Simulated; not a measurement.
Level of theory: DFT PBE, scalar-relativistic, plane waves, PAW. Settings: cutoff 420 eV, Γ-centred meshes spaced at most about 0.3 Å⁻¹, and about 0.25 Å⁻¹ or finer for metals (2π included), Gaussian smearing. No spin polarisation.

All energies are static (0 K, no zero-point motion).

Compare these two cells of Cu5Mo, each relaxed at this level.

A. Space group P4/nmm (No. 129), tetragonal, a = 2.607 Å, c = 22.317 Å. Cu on its first site has 12 Cu at 2.55–2.61 Å; Cu on its second site has 12 Cu at 2.55–2.61 Å; Cu on its third site is surrounded by 12 Cu at 2.56–2.61 Å; Cu on its fourth site has 8 Cu at 2.57–2.61 Å and 4 Mo at 2.73 Å; around Mo lie 4 Mo at 2.61 Å, 4 Cu at 2.73 Å and 4 Mo at 2.97 Å; 1 more site not described.

B. Space group P-3m1 (No. 164), trigonal, a = 2.643 Å, c = 25.504 Å. Around Cu on its first site lie 9 Cu at 2.56–2.64 Å and 3 Mo at 2.75 Å; around Cu on its second site lie 12 Cu at 2.55–2.64 Å; Cu on its third site has 12 Cu at 2.55–2.64 Å; Cu on its fourth site is surrounded by 12 Cu at 2.55–2.64 Å; around Mo lie 6 Mo at 2.64 Å, 3 Cu at 2.75 Å and 3 Mo at 2.93 Å; 1 more site not described.

Question: Which is lower in energy, and by how much?

Answer: A is lower, by 45 meV/atom. A has Cu and Mo ordered on fcc sites, space group P4/nmm (No. 129), 12.6 Å³/atom and no gap on its mesh; B has Cu and Mo ordered on fcc sites, space group P-3m1 (No. 164), 12.9 Å³/atom and no gap. Even the lower one lies +0.07 eV/atom against the reference forms of the elements (uncorrected), so neither is stable at this level. Both come from invented guesses.

Cells relaxed within their symmetry can be saddle points.
